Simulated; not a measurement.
Relaxed free-standing sheet of LuIBr:

```
Lu Br I
1.0
     3.84598    0.00000    0.00000
    -1.92299    3.33072    0.00000
     0.00000    0.00000   32.00000
Lu Br I
1 1 1
Direct
  0.00000 0.00000 0.50251
  0.33333 0.66667 0.55898
  0.33333 0.66667 0.43850
```

Method: DFT PBE+D3(BJ), scalar-relativistic, plane waves, PAW. Plane waves to 420 eV, a k mesh through Γ of 12×12×1 on the computed 3-atom cell and Gaussian smearing (0.01 eV); collinear spin with starting moments 0.3 0.0 0.0 μB. The sheet is isolated along c (Coulomb cut-off).

| Quantity | Value |
| --- | --- |
| Band gap on the sampled k points | 0.16 eV |
| Least direct gap | 0.82 eV |
| Ionisation potential from the Kohn-Sham band edge | 3.68 eV (top face), 3.48 eV (bottom face) |
| Electron affinity from the Kohn-Sham band edge | 3.52 eV (top face), 3.32 eV (bottom face) |
| Nature of the gap | between opposite spins; within one spin it is 1.22 eV (up) and 2.61 eV (down) at most |
| Moment | 1.00 μB per cell |
| Bader charges (e) | Lu1 1.42, Br2 -0.74, I3 -0.68 |

The state reached may not be the lowest one. Spin-orbit coupling is left out, which matters for the bands of heavy elements. The sheet is a generated trial structure of the 1H type, which may not exist. Gaps are read on the k points sampled, so a band crossing between them can be missed.

Time and hardware: the PBE+D3(BJ) single point behind this (3 atoms in its input) needed 3.4 min of wall time on 4 threads of Intel Xeon at 2.5 GHz (Skylake/Cascade Lake), with a peak memory of 1.4 GiB. Launch command: `dft run input.yaml --threads 4 --pin off --max-ram 10240MiB --backend cpu --events-out ev --progress --plain --runs-dir out`. The host was shared, so the time is rough. The program was a development build.
